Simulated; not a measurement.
# AlGaN2 (ordering on rocksalt) under strain

AlGaN2 as one 4-atom ordering (R-3m) on the rocksalt lattice, relaxed with r2SCAN. Space group R-3m (No. 166), trigonal; conventional cell a = 2.921 Å, c = 14.312 Å, 8.81 Å³ an atom. Al is surrounded by 6 N at 2.04 Å; Ga is surrounded by 6 N at 2.09 Å; N is surrounded by 3 Al at 2.04 Å and 3 Ga at 2.09 Å.

The axes x, y and z are those of this cell:
```xyz
4
Lattice="1.4603 0.8431 4.7707 -1.4603 0.8431 4.7707 0.0000 -1.6862 4.7707" Properties=species:S:1:pos:R:3 pbc="T T T"
Al    1.4603    0.8431    4.7707
Ga    0.0000    0.0000    7.1560
N     0.0000    0.0000    3.6267
N     0.0000    0.0000   10.6854
```

Unstrained: PBE gives an indirect gap of 2.420 eV, from k = (0.300, 0.400, 0.400) to F; the least direct gap is 2.908 eV at F. With r2SCAN the valence top lies at k = (0.294, 0.383, 0.383) and the conduction bottom at F, 3.064 eV higher; the smallest vertical gap, at F, is 3.581 eV. The HSE06 gap is indirect, 3.780 eV (k = (0.294, 0.383, 0.383) to F), below the direct gap of 4.327 eV at F. Meshes: PBE 10×10×10, r2SCAN 10×10×10, HSE06 8×8×8. Strains are changes of length per length, and xy shears are angles. After each strain the atoms were relaxed again with r2SCAN within the symmetry that the strain leaves, so tilts or polar shifts that break it weren't tested; points keep the names that they have in the unstrained zone. Simulation only: spin-unpolarised, and no claim that this is the phase found in nature.

Changes of the least gap in eV (an overlap counts as a negative gap):

| strain | volume change (%) | space group | PBE | r2SCAN | HSE06 | energy rise, r2SCAN (meV/atom) |
| --- | --- | --- | --- | --- | --- | --- |
| uniaxial -5.82 % along x | -5.8 | C2/m | – | -0.008 | +0.052 | 61.7 |
| xy shear, engineering strain (angle) -5.19 % | -0.1 | P-1 | – | -0.338 | – | 16.7 |

Uniaxial -5.82 % along x, other directions held. HSE06: the gap goes from 3.780 to 3.832 eV (+0.052 eV); the edges go from (0.294, 0.383, 0.383) → F to (0.401, 0.401, 1/3) → F. Stress change with r2SCAN, compression positive: xx +41.23, yy +8.24, zz +5.67, yz -3.72 GPa.

Xy shear, engineering strain (angle) -5.19 %. r2SCAN: the gap goes from 3.064 to 2.726 eV (-0.338 eV); the edges go from (0.294, 0.383, 0.383) → F to (0.010, -0.099, 0.112) → F. Stress change with r2SCAN, compression positive: xx +0.24, yy +1.22, zz +0.26, xy +11.70, xz -3.99, yz +0.22 GPa.

Where an edge lies off the special points, it is a point of the mesh or the k point where a search put PBE's edge or least direct gap, reused for the other functionals, whose own edges may lie a little apart.

Coordinates of k points refer to the reciprocal vectors of the primitive cell of the runs.

Wall times with 4 atoms in the input: PBE band structure, 1.3 s on 2 threads; r2SCAN single point (3 runs), 2.4 to 5.3 s each on 2 to 4 threads; PBE relaxation, 7.8 s on 2 threads; r2SCAN relaxation, 9.9 s on 2 threads; HSE06 single point (2 runs), 86 s to 1.8 min each on 2 to 4 threads. They ran on AMD EPYC 9R45 (Zen 5), where recorded. Launch command of the longest: `dft run input.yaml --threads 2 --pin off --max-ram 2211MiB --backend cpu --events-out ev --progress --plain --runs-dir out`. This isn't a like-for-like benchmark. Some hosts were shared, so the times are rough. The program was a development build.
